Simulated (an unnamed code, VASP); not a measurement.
# RbCl: VASP beside the unnamed code

```
Rb Cl
1.0
     4.00293    0.00000    0.00000
     0.00000    4.00293    0.00000
     0.00000    0.00000    4.00293
Rb Cl
1 1
Direct
  0.50000 0.50000 0.50000
  0.00000 0.00000 0.00000
```

Alike in both runs: functional PBE; k mesh 6 × 6 × 6; occupations gaussian, width 0.02 eV; no spin polarisation.

The unnamed code relaxed the structure, and its values are those at the end. VASP's run is a single point on that final structure, the one shown.

```csv
,VASP,unnamed code
version,VASP 6.6.1,unnamed code
potentials or method,"VASP PAW PBE potentials, release 64 (Rb_sv, Cl)","scalar-relativistic, plane waves, PAW"
plane-wave cutoff (eV),520,420
valence electrons in the cell,16,16
```

|  | VASP | unnamed code | unnamed code less VASP |
| --- | --- | --- | --- |
| gap on the k mesh at the Fermi level (eV) | 4.75 | 4.75 | +0.001 |
| least direct gap on the mesh (eV) | 4.85 | 4.85 | 0.000 |
| pressure (GPa) | 0.0 | 0.0 | -0.01 |

The functional is the same, so the differences come from potentials, cutoffs and numerics.

A k mesh can miss the band edges. Expect the measured gap to be larger: semilocal functionals such as PBE lack the derivative discontinuity.

Run times:

|  | VASP | unnamed code |
| --- | --- | --- |
| wall time | not given | 4 s |
| run on | 1 core | 1 thread |
| processor | Intel Xeon Platinum 8488C (Sapphire Rapids) | Arm Neoverse V2 |
| launch command | `mpirun -np 1 vasp_std > vasp.out` | `dft run input.yaml --threads 1 --pin off --max-ram 2048MiB --backend cpu --events-out ev --progress --plain --runs-dir out` |

Each run was timed once on a shared host, so it is rough. The unnamed code's time covers its whole relaxation, of 2 steps. The unnamed code was a development build.
